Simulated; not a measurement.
Calculated Br-79 NMR of the central transition for LiH4BrO2 under strain

Cell: a COD entry, relaxed with PBE at fixed cell and then changed (xy engineering shear strain of +4 %).

```cif
data_structure
_symmetry_space_group_name_H-M 'P 1'
_symmetry_Int_Tables_number 1
_cell_length_a 5.3012
_cell_length_b 6.4939
_cell_length_c 6.4213
_cell_angle_alpha 63.414
_cell_angle_beta 81.082
_cell_angle_gamma 63.679
_cell_volume 176.93
loop_
_atom_site_label
_atom_site_type_symbol
_atom_site_fract_x
_atom_site_fract_y
_atom_site_fract_z
_atom_site_occupancy
Li1 Li 0.30640 0.38535 0.48033 1
Li2 Li 0.69360 0.61465 0.51967 1
H3 H 0.03122 0.86180 0.27785 1
H4 H 0.96878 0.13820 0.72215 1
H5 H 0.79651 0.34662 0.28165 1
H6 H 0.20349 0.65338 0.71835 1
H7 H 0.58486 0.61532 0.13142 1
H8 H 0.41514 0.38468 0.86858 1
H9 H 0.92654 0.76563 0.13429 1
H10 H 0.07346 0.23437 0.86571 1
Br11 Br 0.24927 0.12358 0.22848 1
Br12 Br 0.75073 0.87642 0.77152 1
O13 O 0.98427 0.72131 0.29385 1
O14 O 0.01573 0.27869 0.70615 1
O15 O 0.61682 0.47803 0.29001 1
O16 O 0.38318 0.52197 0.70999 1
```

Atoms are numbered from 1 in the order listed; like atoms form one site, named after its first atom.

All values are calculated (DFT, PBE, plane waves and PAW (field gradients read without the response of the frozen cores, which leaves them typically 4 to 6 % off), scalar-relativistic, 420 eV cutoff, Γ-centred 5×4×4 k-points, Fermi–Dirac smearing 0.02 eV), not measured.

Br-79 has I = 3/2 and Q = 308.7 mb (Pyykkö 2018); at 18.8 T its Larmor frequency is ν₀ = 201.2 MHz. Only the quadrupole interaction is simulated: positions count from each site's isotropic chemical shift, and shift anisotropy, dipolar and J coupling are left out.

Simulated pattern of one Br site (static powder, Gaussian broadening 50 kHz):

(offset (kHz), height): (-798.6, 0), (-767.0, 1), (-735.4, 9), (-703.7, 22), (-672.1, 27), (-640.4, 27), (-608.8, 28), (-577.2, 29), (-545.5, 30), (-513.9, 31), (-482.3, 32), (-450.6, 33), (-419.0, 34), (-387.4, 36), (-355.7, 37), (-324.1, 39), (-292.4, 41), (-260.8, 43), (-229.2, 46), (-197.5, 49), (-165.9, 53), (-134.3, 58), (-102.6, 66), (-71.0, 78), (-39.4, 93), (-7.7, 98), (23.9, 100), (55.6, 88), (87.2, 62), (118.8, 40), (150.5, 32), (182.1, 29), (213.7, 27), (245.4, 26), (277.0, 25), (308.6, 24), (340.3, 19), (371.9, 8), (403.6, 1), (435.2, 0)

Problem. Which |C_Q| and η does the pattern imply?

Solution. The pattern spans 1091 kHz before broadening and its centre of gravity is at -146 kHz, which fixes P_Q; the places of the horns and steps fix η. That gives P_Q = 34.3 MHz, |C_Q| = 30.3 MHz and η = 0.91. The sign of C_Q can't be read from the pattern.

The atoms aren't relaxed in the changed cell (largest force 0.9 eV/Å).

The run took 14 s of wall time (14 s of CPU time) and 0.6 GiB at its peak, on 1 thread of Intel Xeon Platinum 8488C (Sapphire Rapids) (x86_64; 16 cores open to the job, memory cap 3.0 GiB, no GPU), a shared host with a load of 0.2 a core.
